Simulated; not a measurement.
Crystal: SnS.

```
Sn S
1.0
     1.85431   -2.65031    0.00000
     1.85431    2.65031    0.00000
     0.00000    0.00000    5.19418
Sn S
1 1
Direct
  0.00000 0.00000 0.00000
  0.50000 0.50000 0.50000
```

The cell was built by a generator and needn't be a form met in nature.

```yaml
Program: an electronic-structure code
Task: relaxation of cell and atoms
Functional: PBEsol
Dispersion: D4
Potentials_or_basis: built-in PAW
Cutoff: "420 eV (not typed: the program's choice for these potentials)"
k_mesh: 9 × 9 × 5
Occupations: fermi-dirac, width 0.05 eV
Spin: no spin polarisation
```

At the start: volume 25.53 Å³/atom.

Where does the relaxation end?

It ends after 18 steps and the volume is 20.49 Å³/atom (-19.7 %); space group Cmmm (No. 65, to 0.05 Å).

The path:
```
step  energy change (eV)  largest force (eV/Å)  volume (Å³)
   1              0.0000                0.0000        51.05
   2             -0.2873                0.0000        46.60
   3             -0.4693                0.0000        43.11
   4             -0.5987                0.0000        41.03
   5             -0.8115                0.0000        40.10
   6             -0.9578                0.0000        39.65
   7             -1.0706                0.0000        42.52
   8             -1.1275                0.0000        43.42
   9             -1.1396                0.0000        43.55
  10             -1.1592                0.0000        42.88
  11             -1.1819                0.0000        41.51
  12             -1.1842                0.0000        40.99
  13             -1.1842                0.0000        41.03
  14             -1.1842                0.0000        41.01
  15             -1.1904                0.0000        41.01
  16             -1.1914                0.0000        41.00
  17             -1.1915                0.0000        40.98
  18             -1.1915                0.0000        40.98
```

Final structure:
```
Sn S
1.0
     2.27601   -2.56840    0.00000
     2.27601    2.56840    0.00000
     0.00000    0.00000    3.50533
Sn S
1 1
Direct
  0.00000 0.00000 0.00000
  0.50000 0.50000 0.50000
```

Caveat: the volume moved by over 15 %; the plane-wave basis is chosen anew once the cell has moved, so the energies of steps on either side of that aren't comparable; pairwise dispersion overbinds metals, which lowers pressure and volume; the PAW data sets come from PBE, with cores solved anew for the run's functional, which leaves a small shift of forces and pressure.

Timing: the PBEsol+D4 cell relaxation behind this (2 atoms in its input) took 36 s on 2 threads of Arm Neoverse V1, with a peak memory of 0.36 GiB. The command was `dft run input.yaml --threads 2 --pin off --max-ram 5632MiB --backend cpu --events-out ev --progress --plain --runs-dir out`. The host was shared, so the time is rough. The program was a development build.
